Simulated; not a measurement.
Level of theory: DFT, LDA, scalar-relativistic, no spin polarisation; plane waves to 420 eV with PAW datasets, Γ-centred 8×8×10 mesh, 0.05 eV Gaussian smearing; PAW files: the program's generated set soft_2.

The calculation on XAu2, where X is one element, gave:

- Space group: P6/mmm (No. 191)
- Conventional cell: a = 4.715 Å, b = 4.715 Å, c = 3.338 Å, α = 90.00°, β = 90.00°, γ = 120.00°
- Volume: 21.42 Å³/atom
- Band gap: zero (metallic)
- Density of states at the Fermi level: 0.47 states/(eV·atom)
- f electrons (orthogonalised atomic orbitals): X 0.62
- Formation energy from the elements (0 K, uncorrected): -0.75 eV/atom

Sites: X on 1a, Au on 2d.

Q: Which element is X?
A. Ra
B. Ac
C. Pa
D. Th

A: D. X is Th, so the compound is ThAu2.

The start was a prototype's sites filled with these elements; the Crystallography Open Database holds the compound in this structure.

Spin–orbit coupling, which matters for such heavy elements, is left out. The relaxed cell is 4 % smaller in volume than the cell of this structure in the Crystallography Open Database (22.25 Å³/atom, 1986).

Cost: the LDA single point behind this (3 atoms in its input) needed 16 s of wall time on 4 threads of Arm Neoverse N1, with a peak memory of 0.6 GiB. The host was shared, so the time is rough. The program was a development build.
